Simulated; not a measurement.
The calculation used an electronic-structure code, DFT PBE, scalar-relativistic, plane waves, PAW. All cells share a 420 eV cutoff and Γ-centred k meshes spaced about 0.3 Å⁻¹ or finer (0.25 for metals, 2π included). No spin polarisation in the final relaxations.

Temperature and zero-point effects are left out. All come from trial cells, and lower structures may exist.

Question: Order these relaxed structures of Hf7S by energy, lowest first, with the energy over the lowest of them.
A. Space group Pm-3 (No. 200), cubic, a = 5.547 Å. Hf on a site of symmetry mm2 is surrounded by 2 Hf at 2.73–2.82 Å, 2 Hf at 3.09 Å, 2 S at 3.11 Å and 8 Hf at 3.40 Å; around Hf on a site of symmetry m-3 lie 12 Hf at 3.09 Å; around S lie 12 Hf at 3.11 Å.
B. Space group P-3m1 (No. 164), trigonal, a = 3.264 Å, c = 18.723 Å. Around Hf on a site of symmetry -3m lie 12 Hf at 3.16–3.26 Å; Hf on a site of symmetry 3m has 12 Hf at 3.16–3.26 Å; Hf on a second site of symmetry 3m has 12 Hf at 3.08–3.26 Å; around S lie 6 Hf at 2.62 Å and 6 S at 3.26 Å; 1 more site not described.
C. Space group P-6m2 (No. 187), hexagonal, a = 3.267 Å, c = 18.607 Å. Hf on a site of symmetry 3m has 3 S at 2.62 Å, 9 Hf at 3.10–3.27 Å and 1 Hf at 3.62 Å; Hf on a second site of symmetry 3m is surrounded by 12 Hf at 3.10–3.27 Å; around Hf on a third site of symmetry 3m lie 12 Hf at 3.13–3.27 Å; S has 6 Hf at 2.62 Å and 6 S at 3.27 Å; 1 more site not described.

Answer: C (0 meV/atom), B (70 meV/atom), A (333 meV/atom). Forms: C P-6m2; B P-3m1; A Pm-3. Counting Hf atoms around S (those within 1.25 times the shortest such distance or 1.15 times the sum of covalent radii, 1.27 where that leaves under three): C has S 6; B has S 6; A has S 12.

These runs have no spin–orbit coupling, which can matter for Hf. With atoms moved at random, P-6m2 came back. Without a clear test, and held by symmetry: P-3m1 and Pm-3.

Some types were kept out of the candidates beforehand, so the set may lack a known form.

Timing: 6 of the runs behind this (PBE cell relaxation; inputs of 8 atoms) took 19 s to 3.4 min of wall time each (median 61 s), on one thread of Intel Xeon 6975P-C (Granite Rapids). Launch command: `dft run input.yaml --threads 1 --pin off --max-ram 2560MiB --backend cpu --events-out ev --progress --plain --runs-dir out`. The hosts were shared, and the program was a development build.
